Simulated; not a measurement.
All numbers below come from an electronic-structure code, DFT PBE, scalar-relativistic, plane waves, PAW. Settings: cutoff 420 eV, Γ-centred meshes spaced at most about 0.3 Å⁻¹, and about 0.25 Å⁻¹ or finer for metals (2π included), Gaussian smearing. Spin is collinear in cells that carry moments; the others ran without spin or lost their moments.

Temperature and zero-point effects are left out.

Compare these two cells of V₂MoSe₆, each relaxed at this level.

A. (parallel moments up to 0.9 μB)

Space group P-6m2 (No. 187). a = 3.333 Å, b = 3.333 Å, c = 25.978 Å, α = 90.00°, β = 90.00°, γ = 120.00°
| atom | site | symmetry | x | y | z |
| --- | --- | --- | --- | --- | --- |
| V | 2h | 3m. | 0.3333 | 0.6667 | 0.7172 |
| Mo | 1e | -6m2 | 0.6667 | 0.3333 | 0.0000 |
| Se | 2h | 3m. | 0.3333 | 0.6667 | 0.0641 |
| Se | 2i | 3m. | 0.6667 | 0.3333 | 0.7788 |
| Se | 2i | 3m. | 0.6667 | 0.3333 | 0.3444 |

B. (no moments)

Space group P-31m (No. 162). a = 5.748 Å, b = 5.748 Å, c = 7.318 Å, α = 90.00°, β = 90.00°, γ = 120.00°
```csv
atom,site,symmetry,x,y,z
V,2c,3.2,0.3333,0.6667,0.0000
Mo,1a,-3.m,0.0000,0.0000,0.0000
Se,6k,..m,0.3416,0.0000,0.2215
```

Task: Which would you expect to be lower, and how large is the difference?

Result: A is lower, by 86 meV/atom. A has space group P-6m2 (No. 187), 27.8 Å³/atom and a gap of 0.05 eV on its mesh; B has space group P-31m (No. 162), 23.3 Å³/atom and no gap. Their magnetic states differ too, which can make part of the margin. In A, V has 6 Se at 2.50 Å; Mo has 6 Se at 2.54 Å; Se on its first site is surrounded by 3 Mo at 2.54 Å; 2 more sites not described. In B, V has 6 Se at 2.49 Å, 3 V at 3.32 Å and 3 Mo at 3.32 Å; Mo has 6 Se at 2.55 Å and 6 V at 3.32 Å; around Se lie 2 V at 2.49 Å and 1 Mo at 2.55 Å. Both come from invented guesses.

No dispersion correction is applied, so the spacing and binding between layers, chains or molecules are poorly described (P-6m2, P-31m), and this can change margins and order among such cells. No Hubbard U is applied to the 3d shell of V. The magnetic state reached may not be the lowest. Cells relaxed within their symmetry can be saddle points. Some candidate types were left out of the draw beforehand, so a known form may be missing.
